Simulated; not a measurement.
# AlGaO3: gaps at several levels of theory

The task here is to estimate one member of a computed series from the others.

Program: an electronic-structure code. Level of theory: DFT PBEsol, scalar-relativistic, plane waves, PAW. These are calculated values, not measurements.

That is the level of the relaxation; later steps name their own.

## The starting structure

It takes space group R32 (No. 155, trigonal). The conventional cell has a = 4.881 Å, b = 4.881 Å, c = 13.160 Å, α = 90.00°, β = 90.00°, γ = 120.00°. Around Al (site symmetry 3) lie 6 O at 1.88 to 2.03 Å. Ga (site symmetry 3) is surrounded by 6 O at 1.88 to 2.03 Å. O (site symmetry 2) is surrounded by 2 Ga at 1.88 Å and 2 Al at 2.03 Å. O (site symmetry 2) has 2 Al at 1.88 Å and 2 Ga at 2.03 Å as nearest neighbours.

As a file:

```xyz
10
Lattice="2.4407 1.4091 4.3868 -2.4407 1.4091 4.3868 0.0000 -2.8183 4.3868" Properties=species:S:1:pos:R:3 pbc="T T T"
Al    0.0000    0.0000    4.6772
Al    0.0000    0.0000    1.9030
Ga    0.0000    0.0000    8.4832
Ga    0.0000    0.0000   11.2575
O    -0.9524    1.4091    7.6769
O    -0.7442   -1.5293    7.6769
O     1.6965    0.1202    7.6769
O     0.9524   -1.4091    5.4835
O     0.7442    1.5293    5.4835
O    -1.6965   -0.1202    5.4835
```

Set-up of the first run:

(A quick probe on a coarse mesh, which set the mesh and smearing, is not shown.)

File input.yaml:

```yaml
crystal:
  lattice:
    - [2.44070946, 1.40914426, 4.38682724]
    - [-2.44070946, 1.40914426, 4.38682724]
    - [0.0, -2.81828852, 4.38682724]
  atoms:
    - { symbol: Al, position: [0.3554, 0.3554, 0.3554] }
    - { symbol: Al, position: [0.1446, 0.1446, 0.1446] }
    - { symbol: Ga, position: [0.6446, 0.6446, 0.6446] }
    - { symbol: Ga, position: [0.8554, 0.8554, 0.8554] }
    - { symbol: O, position: [0.5549, 0.9451, 0.25] }
    - { symbol: O, position: [0.25, 0.5549, 0.9451] }
    - { symbol: O, position: [0.9451, 0.25, 0.5549] }
    - { symbol: O, position: [0.4451, 0.0549, 0.75] }
    - { symbol: O, position: [0.75, 0.4451, 0.0549] }
    - { symbol: O, position: [0.0549, 0.75, 0.4451] }
basis:
  ecutwfc: 420
kpoints:
  mp_grid: { grid: [6, 6, 6] }
hamiltonian:
  xc: pbesol
scf:
  occupations: { method: gaussian, width: 0.1 }
output:
  forces: true
  stress: true
  eigenvalues: true
relax:
  adjacent_minimum: "off"
  f_tol: 0.05
  max_steps: 80
  cell: { stress_tol: 0.5 }
```

Run with:

```console
$ dft run input.yaml --threads 4 --pin off --max-ram 10240MiB --backend cpu --events-out ev --progress --plain --runs-dir out
```

Among the steps run: Rough relaxation on the coarse mesh; The relaxation; Band edges over the whole zone; Levels with PBEsol; Levels with PBEsol on the hybrid's mesh; The run at HSE06; Levels with PBEsol, spin-orbit coupling.

One of the session's tables, all rows but one given; the rest of the session is left out.

```
                      level  gap (eV)  least direct gap (eV)
                     PBEsol      4.03                   4.18
PBEsol on the hybrid's mesh      4.03                   4.18
                      HSE06      5.93                   6.08
PBEsol, spin-orbit coupling         ?                      ?
```

Estimate the missing values for PBEsol, spin-orbit coupling.

The run gave: gap (eV): 4.02; least direct gap (eV): 4.17. In the column «gap (eV)» it is the lowest.

Gaps are by band count over the mesh and the named points; a gap of 0 means that the bands overlap or touch.

Run times: 8 timed runs behind this (inputs of 10 atoms) needed 0.77 to 12 s of wall time each (median 7.4 s), on 4 threads of Intel Xeon 6975P-C (Granite Rapids). Among them: PBEsol single point, 1.7 s; PBEsol cell relaxation (2 runs), 8.6 to 11 s each. The times give a sense of scale, and aren't a controlled comparison. The hosts were shared, so the times are rough. The program was a development build.
